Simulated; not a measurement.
# Ionic part of the dielectric constant of RbCl at -0.8 GPa, mode by mode

Theory: DFT LDA, scalar-relativistic, plane waves, PAW. Settings: 420 eV plane-wave cutoff, Γ-centred 6×6×6 mesh, fixed occupations. No spin polarisation. Phonons by linear response, acoustic sum rule imposed.

It takes space group F-43m (No. 216, cubic). The conventional cell has a = 7.278 Å, b = 7.278 Å, c = 7.278 Å, α = 90.00°, β = 90.00°, γ = 90.00°. Rb (site symmetry -43m) is surrounded by 4 Cl at 3.15 Å. Around Cl (site symmetry -43m) lie 4 Rb at 3.15 Å.

The cell is the ideal cubic zincblende prototype; this isn't the usual structure of the compound.

The primitive cell has V = 96.39 Å³ and ε∞,zz = 1.980. Each polar mode adds Δε = (4.92064×10⁷/V)·S/ν² along z, with S its oscillator strength in e²/amu, ν in cm⁻¹ and V in Å³.

**Question.** From these modes, find each Δε and ε0,zz.
```
ν (cm⁻¹) S_zz (e²/amu)
   122.7         0.0454
```

**Answer.**
```
ν (cm⁻¹)    Δε
   122.7  1.54
```

The sum is 1.539, so ε0,zz = 3.52; the run's tensor has 3.52.

**Question.** Where do the longitudinal modes lie for a wave vector along z?

**Answer.** At 164 cm⁻¹. The Lyddane–Sachs–Teller product Π(ν_LO/ν_TO)² = 1.78 matches ε0/ε∞ = 1.78.

Cost: 1 run of about 0.79 core-minutes, on Arm Neoverse N1 (shared hosts).